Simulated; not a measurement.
Start of a relaxation of Sc3AlN4:

```
Sc Al N
1.0
     3.40966    0.00000    0.00000
     0.00000    3.40966    0.00000
     0.00000    0.00000    9.64397
Sc Al N
3 1 4
Direct
  0.50000 0.50000 0.25000
  0.00000 0.00000 0.50000
  0.50000 0.50000 0.75000
  0.00000 0.00000 0.00000
  0.00000 0.00000 0.25000
  0.50000 0.50000 0.50000
  0.00000 0.00000 0.75000
  0.50000 0.50000 0.00000
```

Level of theory: DFT PBE, scalar-relativistic, plane waves, PAW. Cutoff 420 eV, Gaussian smearing, Γ-centred meshes. Cell and atoms relax first on a coarse mesh and then on a converged one. In between, the cell is made exact in the group found at 0.06 Å. The steps can't lower the symmetry of their start. No spin polarisation.

A guess keeps its type if space group and coordination stay and the shape of the cell changes little (axis ratios within about 15 %, angles within 6°); the volume may change.

**Question.** Does this structure survive the relaxation?

**Answer.** It keeps its type. The symmetry stays P4/mmm (No. 123). The volume per atom shrinks by 22.6 %, from 14.0 to 10.9 Å³. The shortest distance goes from 2.41 Å (Al–N and Sc–N) to 2.08 Å (Al–N). The ratio c/a of the conventional cell changes by a factor of 0.99. Counting neighbours within 15 % of an atom's shortest distance, the start has Al 6, N 6, Sc 6 and the end Al 6, N 6, Sc 6.

The last run used a 12×12×4 mesh (in the run's order of axes) for its 8-atom cell and Gaussian smearing of 0.01 eV. A structure relaxed within its symmetry needn't be a true minimum.

Wall times with 8 atoms in the input, where recorded: PBE single point, 2.6 s; PBE cell relaxation (2 runs), 26 s each. They ran on one thread of Intel Xeon 6975P-C (Granite Rapids). Launch command: `dft run input.yaml --threads 1 --pin off --max-ram 2560MiB --backend cpu --events-out ev --progress --plain --runs-dir out`. Each time covers all that its run computed. The hosts were shared, and the program was a development build.
